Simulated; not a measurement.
# BaCr2As2 (I4/mmm): equation of state

The task here is to estimate one member of a computed series from the others.

Program: an electronic-structure code. Level of theory: DFT PBE, scalar-relativistic, plane waves, PAW. These are calculated values, not measurements.

Spin polarisation is switched off on purpose; where the compound carries moments, volume, stiffness and gap are then not the real material's.

## The starting structure

The structure is tetragonal, space group I4/mmm (No. 139). Conventional cell: a = 3.752 Å, b = 3.752 Å, c = 14.333 Å, α = 90.00°, β = 90.00°, γ = 90.00°. Ba (site symmetry 4/mmm) is surrounded by 8 As at 3.33 Å and 4 Ba at 3.75 Å. Cr (site symmetry -4m2) has 4 As at 2.45 Å and 4 Cr at 2.65 Å as nearest neighbours. As (site symmetry 4mm) is surrounded by 4 Cr at 2.45 Å and 4 Ba at 3.33 Å.

Coordinates:

```cif
data_structure
_symmetry_space_group_name_H-M 'I4/mmm'
_symmetry_Int_Tables_number 139
_cell_length_a 3.7517
_cell_length_b 3.7517
_cell_length_c 14.3325
_cell_angle_alpha 90.000
_cell_angle_beta 90.000
_cell_angle_gamma 90.000
_cell_volume 201.73
loop_
_atom_site_label
_atom_site_type_symbol
_atom_site_symmetry_multiplicity
_atom_site_Wyckoff_symbol
_atom_site_fract_x
_atom_site_fract_y
_atom_site_fract_z
_atom_site_occupancy
Ba1 Ba 2 a 0.00000 0.00000 0.00000 1
Cr1 Cr 4 d 0.00000 0.50000 0.25000 1
As1 As 4 e 0.00000 0.00000 0.35966 1
```

An earlier run at PBE left this cell at 20.173 Å³/atom and 0.00 GPa (14×14×14 mesh).

Volume factors to run: 0.980, 1.020, 0.960, 1.040.

Set-up of the first run:

input.yaml reads:

```yaml
crystal:
  lattice:
    - [-1.8632622153, 1.8632622153, 7.1181647159]
    - [1.8632622153, -1.8632622153, 7.1181647159]
    - [1.8632622153, 1.8632622153, -7.1181647159]
  atoms:
    - { symbol: Ba, position: [0.0, 0.0, 0.0] }
    - { symbol: Cr, position: [0.75, 0.25, 0.5] }
    - { symbol: Cr, position: [0.25, 0.75, 0.5] }
    - { symbol: As, position: [0.3596573508, 0.3596573508, 0.0] }
    - { symbol: As, position: [0.6403426492, 0.6403426492, 0.0] }
basis:
  ecutwfc: 420
  ecutrho_ratio: 4
kpoints:
  mp_grid: { grid: [14, 14, 14] }
hamiltonian:
  xc: pbe
scf:
  occupations: { method: gaussian, width: 0.05 }
output:
  forces: true
  stress: true
  eigenvalues: true
relax:
  f_tol: 0.01
  max_steps: 40
  cell: { stress_tol: 0.1, fix: [volume] }
```

On the command line:

```
$ dft run input.yaml --threads 2 --pin off --max-ram 5120MiB --backend cpu --events-out ev --progress --plain --runs-dir out
```

Among the steps run: Scaling the volume by 0.980; Volume × 1.020; Volume × 0.960; Volume × 1.040.

One table of the session follows, with a row left open; its other results are not shown here.

It belongs to the step «The fit». 

```
volume (Å³/atom)  energy (meV/atom)  pressure (GPa)
          19.366               8.65            3.59
          19.770               2.07            1.70
          20.173               0.00            0.00
          20.577                  ?               ?
          20.980               7.54           -2.88
```

Estimate the missing values for volume (Å³/atom) = 20.577.

Worked estimate for «energy (meV/atom)». A straight line through the neighbours (20.173, 0.00) and (20.980, 7.54) gives 0.00 + (7.54 − 0.00) × (20.577 − 20.173) / (20.980 − 20.173) = 3.77; a parabola fitted to 3 rows on both sides gives 1.83.

**Answer.** energy (meV/atom): 1.96; pressure (GPa): -1.52. In «energy (meV/atom)» the line misses by +1.81 and the parabola by -0.13.

Cost: 5 of the runs behind this (inputs of 5 atoms) took 49 to 73 s of wall time each (median 56 s), on 2 threads of Intel Xeon 6975P-C (Granite Rapids). The hosts were shared with other jobs. The program was a development build.
